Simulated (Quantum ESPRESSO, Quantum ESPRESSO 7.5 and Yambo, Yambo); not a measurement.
**Excitons of P (puckered monolayer): kernels and approximations**

Aim: follow the lowest exciton of P (puckered monolayer) as the mesh is refined.

Method: PBE and many-body steps on it, plane waves, in Quantum ESPRESSO 7.5 and Yambo 5.3.0.

**1. The starting structure**

The cell holds 4 atoms: 4 P. Its edges and angles: a = 4.627 Å, b = 3.304 Å, c = 14.000 Å, α = 90.0°, β = 90.0°, γ = 90.0°. Vacuum lies along c.

As a file:

```cif
data_structure
_symmetry_space_group_name_H-M 'P 1'
_symmetry_Int_Tables_number 1
_cell_length_a 4.6272
_cell_length_b 3.3044
_cell_length_c 14.0000
_cell_angle_alpha 90.000
_cell_angle_beta 90.000
_cell_angle_gamma 90.000
_cell_volume 214.06
loop_
_atom_site_label
_atom_site_type_symbol
_atom_site_fract_x
_atom_site_fract_y
_atom_site_fract_z
_atom_site_occupancy
P1 P 0.08877 0.00000 0.57527 1
P2 P 0.41123 0.50000 0.57527 1
P3 P 0.58877 0.50000 0.42473 1
P4 P 0.91123 0.00000 0.42473 1
```

The structure was relaxed with PBE. The runs that relaxed it are not among those shown.

**2. Empty states on the mesh, 4×6×1 mesh, 70 bands**

This step: Quantum ESPRESSO 7.5; DFT, PBE, plane waves, norm-conserving pseudopotentials.

The sums over transitions need many empty states on a uniform mesh; this step solves for them.

File pw.in:

```
&control
  calculation = 'nscf'
  prefix = 'x'
  outdir = 'o'
  pseudo_dir = 'pseudo'
/
&system
  ibrav = 0
  nat = 4
  ntyp = 1
  ecutwfc = 36.0
  nbnd = 70
  force_symmorphic = .true.
/
&electrons
  conv_thr = 1e-9
  electron_maxstep = 80
  diago_full_acc = .true.
  diago_thr_init = 5e-6
/
ATOMIC_SPECIES
  P 30.974 P.upf
CELL_PARAMETERS angstrom
  4.6271599390 0.0000000000 0.0000000000
  0.0000000000 3.3043513630 0.0000000000
  0.0000000000 0.0000000000 14.0000000000
ATOMIC_POSITIONS crystal
  P 0.0887696182 0.0000000000 0.5752654040
  P 0.4112303818 0.5000000000 0.5752654040
  P 0.5887696182 0.5000000000 0.4247346300
  P 0.9112303818 0.0000000000 0.4247346300
K_POINTS automatic
  4 6 1 0 0 0
```

Run with:

```sh
$ OMP_NUM_THREADS=1 mpirun -n 8 pw.x -nk 4 -in pw.in > pw.out
```

What it wrote:

```text
Program PWSCF v.7.5 starts

     This program is part of the open-source Quantum ESPRESSO suite
     for quantum simulation of materials; please cite
         "P. Giannozzi et al., J. Phys.:Condens. Matter 21 395502 (2009);
         "P. Giannozzi et al., J. Phys.:Condens. Matter 29 465901 (2017);
         "P. Giannozzi et al., J. Chem. Phys. 152 154105 (2020);
     in publications or presentations arising from this work. More details at

     Atomic positions and unit cell read from directory:
     o/x.save/

     Message from routine setup:
[...]
k = 0.0000 0.4668 0.0000 (  5286 PWs)   bands (ev):

[...]
17.0496  17.2898  17.4847  17.6943  17.8004  17.8082  18.3250  18.3296
    18.4329  18.6059  19.1036  19.1300  19.7536  20.2576  20.7806  21.0444
    21.1171  21.3265  21.4919  21.6530  22.1546  22.1839

          k = 0.0000-0.7002 0.0000 (  5320 PWs)   bands (ev):

     [... further k-points ...]

     highest occupied, lowest unoccupied level (ev):    -0.7381    0.1695

     XML data file, pseudopotentials, collected wavefunctions

=------------------------------------------------------------------------------=
   JOB DONE.
=------------------------------------------------------------------------------=
```

It took 4.5 s on 8 MPI ranks of Intel Xeon 6975P-C (Granite Rapids), shared host; peak memory 0.55 GiB.

This step gave:

| Item | Value |
| --- | --- |
| gap | 0.9076 eV |
| k of the valence top | 0, 0, 0 |
| k of the conduction bottom | 0, 0, 0 |
| least direct gap | 0.9076 eV |
| k points computed | 12 |
| lowest point of the top converged band, above the valence top | 22.67 eV |

On this mesh the gap is 0.908 eV.

The density comes from a self-consistent run that is not shown.

**3. Conversion and set-up**

This step: Yambo 5.3.0; conversion and set-up on PBE, plane waves, norm-conserving pseudopotentials.

The states are converted to the many-body program's format and the q mesh is built.

Run with:

```sh
$ (cd o/x.save; p2y > p2y.log; mv SAVE ../..); yambo > setup.log
```

What it wrote:

```text
 Yambo, version 5.3.0

 [02] CORE Variables Setup
 =========================

  [02.01] Unit cells
  ==================

  Cell kind             :  Unknown
  Atoms in the cell     :  P
  number of P  atoms    :   4

  List of atomic masses
  Mass of P     :  30.97400

  List of atomic coordinates    : [cc]
  P1       :   0.77621   0.00000  15.21932  order 1
  P2       :   3.59583   3.12216  15.21932  order 2
  P3       :   5.14824   3.12216  11.23685  order 3
  P4       :   7.96786   0.00000  11.23685  order 4

  Alat factors          :   8.74407   6.24432  26.45617 [a.u.]
[...]
K/Q-points units:
 rlu = crystal or reduced units; cc = cartesian coordinates; iku = interal k-units

 Q [ 1]         [rlu]:  0.000000  0.000000  0.000000
 Q [ 2]         [rlu]:  0.000000  0.166667  0.000000
 Q [ 3]         [rlu]:  0.000000  0.333333  0.000000
[...]
Q [ 8]         [rlu]:  0.250000 -0.500000  0.000000
 Q [ 9]         [rlu]: -0.500000  0.000000  0.000000
 Q [10]         [rlu]: -0.500000  0.166667  0.000000
 Q [11]         [rlu]: -0.500000  0.333333  0.000000
 Q [12]         [rlu]: -0.500000 -0.500000  0.000000

  [03.01] X indexes
  =================

   [03.01.01] Sigma indexes
   ========================

 [06] Game Over & Game summary
```

**4. Screening and self-energy, 4×6×1 mesh, 70 bands, screening to 88.4 eV**

G0W0 replaces the xc potential by the self-energy, built once from these orbitals. Only a window of levels is corrected, while the sums run over the empty bands that the input names.

This step: G0W0 on PBE, plane waves, norm-conserving pseudopotentials.

File gw1.in:

```
HF_and_locXC
gw0
dyson
ppa
em1d
rim_cut
rim_w
RandQpts= 3000000
RandGvec= 100 RL
CUTGeo= "slab z"
RandGvecW= 9 RL
EXXRLvcs= 36 Ry
VXCRLvcs= 144 Ry
Chimod= "HARTREE"
% BndsRnXp
 1 | 70 |
%
NGsBlkXp= 6.5 Ry
% LongDrXp
 1 | 1 | 0 |
%
% GbndRnge
 1 | 70 |
%
DysSolver= "n"
ExtendOut
PPAPntXp= 27.21138 eV
% QPkrange
 1 | 1 | 9 | 12 |
%
```

Run with:

```sh
$ OMP_NUM_THREADS=2 mpirun -n 4 yambo -F gw1.in -J gw1 -C gw1 > gw1.log
```

What it wrote:

```text
 Yambo, version 5.3.0

 [02] CORE Variables Setup
 =========================

  [... cell, symmetries and grids as in the set-up ...]

  [02.05] Energies & Occupations
  ==============================

  [X] === General ===
  [X] Electronic Temperature                        :  0.000000  0.000000 [eV K]
  [X] Bosonic    Temperature                        :  0.000000  0.000000 [eV K]
  [X] Finite Temperature mode                       : no
  [X] El. density                                   :  0.93433E+23 [cm-3]
[...]
Sc bands terminator                              : no
  Sx RL components                                 :   5277

  QP @ state[ 1 ] K range                          :  1  1
  QP @ state[ 1 ] b range                          :   9  12
  GF energies kind                                 : Perdew, Burke & Ernzerhof(X)+Perdew, Burke & Ernzerhof(C)
  GF WF`s kind                                     : Perdew, Burke & Ernzerhof(X)+Perdew, Burke & Ernzerhof(C)
  Xs energies kind                                 : Perdew, Burke & Ernzerhof(X)+Perdew, Burke & Ernzerhof(C)
  Xs WF`s kind                                     : Perdew, Burke & Ernzerhof(X)+Perdew, Burke & Ernzerhof(C)

 [14] Game Over & Game summary
```

This step gave:

```yaml
g0w0_gap_on_the_points_computed: 1.954 eV
starting_gap_on_the_mesh: 0.9076 eV
k_of_the_valence_top: 0, 0, 0
k_of_the_conduction_bottom: 0, 0, 0
least_direct_g0w0_gap_on_the_computed_points: 1.954 eV
```

The gap on the mesh goes from 0.91 eV to 1.95 eV, a correction of +1.05 eV.

The gap opens by 1.046 eV; the next steps shift the empty bands rigidly by 1.046 eV.

**5. Empty states on the mesh, 4×6×1 mesh, 35 bands**

This step: Quantum ESPRESSO 7.5; DFT, PBE, plane waves, norm-conserving pseudopotentials.

Changes to pw.in since step 2:

```diff
@@ -11,3 +11,3 @@
   ecutwfc = 36.0
-  nbnd = 70
+  nbnd = 35
   force_symmorphic = .true.
```

Run with:

```sh
$ OMP_NUM_THREADS=1 mpirun -n 8 pw.x -nk 4 -in pw.in > pw.out
```

What it wrote:

```text
[banner, memory and clock lines left out]
Program PWSCF v.7.5 starts

     Atomic positions and unit cell read from directory:
     o/x.save/

     Message from routine setup:
     using ibrav=0 with symmetry is DISCOURAGED, use correct ibrav instead

     bravais-lattice index     =            0
     lattice parameter (alat)  =       8.7441  a.u.
     unit-cell volume          =    1444.5260 (a.u.)^3
     number of atoms/cell      =            4
     number of atomic types    =            1
     number of electrons       =        20.00
[...]
11.7131  11.9175  12.6474

          k = 0.0000 0.2334 0.0000 (  5280 PWs)   bands (ev):

[...]
12.0353  12.3198  12.5147

          k = 0.0000 0.4668 0.0000 (  5286 PWs)   bands (ev):

[...]
5.1661   5.3175   5.9348   6.9612   7.5496   7.7852   8.3410   9.2064
     9.6571   9.7659   9.9327  10.0174  10.9830  11.6394  11.7994  12.0857
    12.2407  12.3805  13.0704

          k = 0.0000-0.7002 0.0000 (  5320 PWs)   bands (ev):

     [... further k-points ...]

     highest occupied, lowest unoccupied level (ev):    -0.7381    0.1695

     XML data file, pseudopotentials, collected wavefunctions
```

It took 2.7 s on 8 MPI ranks; peak memory 0.48 GiB; 19 s of CPU time.

Numbers from this step:

* gap: 0.9076 eV
* k of the valence top: 0, 0, 0
* k of the conduction bottom: 0, 0, 0
* least direct gap: 0.9076 eV
* k points computed: 12
* lowest point of the top converged band, above the valence top: 12.72 eV

On this mesh the gap is 0.908 eV.

**6. Conversion and set-up**

This step: Yambo 5.3.0; conversion and set-up on PBE, plane waves, norm-conserving pseudopotentials.

Run with:

```sh
$ (cd o/x.save; p2y > p2y.log; mv SAVE ../..); yambo > setup.log
```

What it wrote:

```text
 Yambo, version 5.3.0

 [02] CORE Variables Setup
 =========================

  [02.01] Unit cells
  ==================

  Cell kind             :  Unknown
  Atoms in the cell     :  P
  number of P  atoms    :   4

  List of atomic masses
  Mass of P     :  30.97400

  List of atomic coordinates    : [cc]
  P1       :   0.77621   0.00000  15.21932  order 1
  P2       :   3.59583   3.12216  15.21932  order 2
  P3       :   5.14824   3.12216  11.23685  order 3
  P4       :   7.96786   0.00000  11.23685  order 4

  Alat factors          :   8.74407   6.24432  26.45617 [a.u.]
[...]
K/Q-points units:
 rlu = crystal or reduced units; cc = cartesian coordinates; iku = interal k-units

 Q [ 1]         [rlu]:  0.000000  0.000000  0.000000
 Q [ 2]         [rlu]:  0.000000  0.166667  0.000000
 Q [ 3]         [rlu]:  0.000000  0.333333  0.000000
[...]
Q [ 8]         [rlu]:  0.250000 -0.500000  0.000000
 Q [ 9]         [rlu]: -0.500000  0.000000  0.000000
 Q [10]         [rlu]: -0.500000  0.166667  0.000000
 Q [11]         [rlu]: -0.500000  0.333333  0.000000
 Q [12]         [rlu]: -0.500000 -0.500000  0.000000

  [03.01] X indexes
  =================

   [03.01.01] Sigma indexes
   ========================

 [06] Game Over & Game summary
```

(Part 1 of 5 ends here.)

[Paths, hosts, dates, memory and timing lines, banners, echoed tables and standing remarks are left out of the program output.]

[Logs are printed without paths, hosts, clocks, repeated set-up lines and the standing remarks that a program may print on its own settings, such as how far it seeks lower states.]

[Runs of the session that timed out or met a known fault of the program may be left out.]

[Hosts, paths, dates, database ids (printed as entryN), source tags and the programs' standing remarks are cut or masked in the printed files.]
